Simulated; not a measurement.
BAs (honeycomb monolayer), relaxed with r2SCAN: 7 runs in a plane-wave code, each a construction of maximally localised Wannier functions. In-plane lattice: a = 3.366 Å, b = 3.366 Å, γ = 120.0°; thickness between the outer nuclei 0.00 Å. B has 3 As at 1.94 Å; As has 3 B at 1.94 Å. Computed, not measured; no magnetism was allowed, and whether the structure is a known phase isn't checked.

```xyz
2
Lattice="3.3657 0.0000 0.0000 -1.6829 2.9148 0.0000 0.0000 0.0000 24.6000" Properties=species:S:1:pos:R:3 pbc="T T F"
B     0.0000    1.9432    8.1999
As    1.6829    0.9716    8.2001
```
The sheet repeats along a and b alone.

Windows count from the top of the filled bands; a dash means that no such window was set (without an outer window there is no disentanglement).

```tsv
functional	SCF mesh	trial orbitals	functions	mesh	window (eV)	frozen (eV)	Ω total (Å²)	Ω invariant (Å²)	largest spread (Å²)	least projectability	interpolation miss of the model's filled bands (eV, to the nearest computed level)
PBE	9×9×1	As s, As p	4	12×12×1	–	–	7.90	6.53	4.10	0.65	0.023
PBE	9×9×1	As p	3	6×6×1	–	–	8.34	7.39	3.46	0.53	0.101
r2SCAN	9×9×1	As s, As p	4	6×6×1	–	–	6.87	5.66	3.34	0.65	0.088
r2SCAN	9×9×1	As p	3	6×6×1	–	–	8.25	7.35	3.34	0.52	0.088
PBE+SOC	9×9×1	As s, As p	8	6×6×1	–	–	14.06	11.51	3.46	0.64	–
```

Task: Estimate from these rows what the further settings give.
```json
{"functional": "PBE+SOC", "SCF mesh": "9×9×1", "trial orbitals": "As p", "functions": "6", "mesh": "6×6×1", "window (eV)": "–", "frozen (eV)": "–"}
{"functional": "PBE", "SCF mesh": "9×9×1", "trial orbitals": "As s, As p", "functions": "4", "mesh": "6×6×1", "window (eV)": "–", "frozen (eV)": "–"}
```

Result:
```
functional  SCF mesh  trial orbitals  functions   mesh  window (eV)  frozen (eV)  Ω total (Å²)  Ω invariant (Å²)  largest spread (Å²)  least projectability  interpolation miss of the model's filled bands (eV, to the nearest computed level)
   PBE+SOC     9×9×1            As p          6  6×6×1            –            –         16.68             14.78                 3.46                  0.53                                                                                   –
       PBE     9×9×1      As s, As p          4  6×6×1            –            –          7.03              5.76                 3.46                  0.65                                                                               0.101
```

For As s, As p with PBE the spread goes 7.03 Å² (6×6×1), 7.90 Å² (12×12×1): finite differences on a coarse mesh understate it.

Only the levels marked +SOC include spin-orbit coupling.

Run times: 7 timed runs behind this (inputs of 2 atoms) needed 4.1 to 11 s of wall time each (median 8 s), on one NVIDIA H100 GPU, with 2 threads of AMD EPYC 7R13 (Zen 3). The hosts were shared, so the times are rough. The program was a development build.
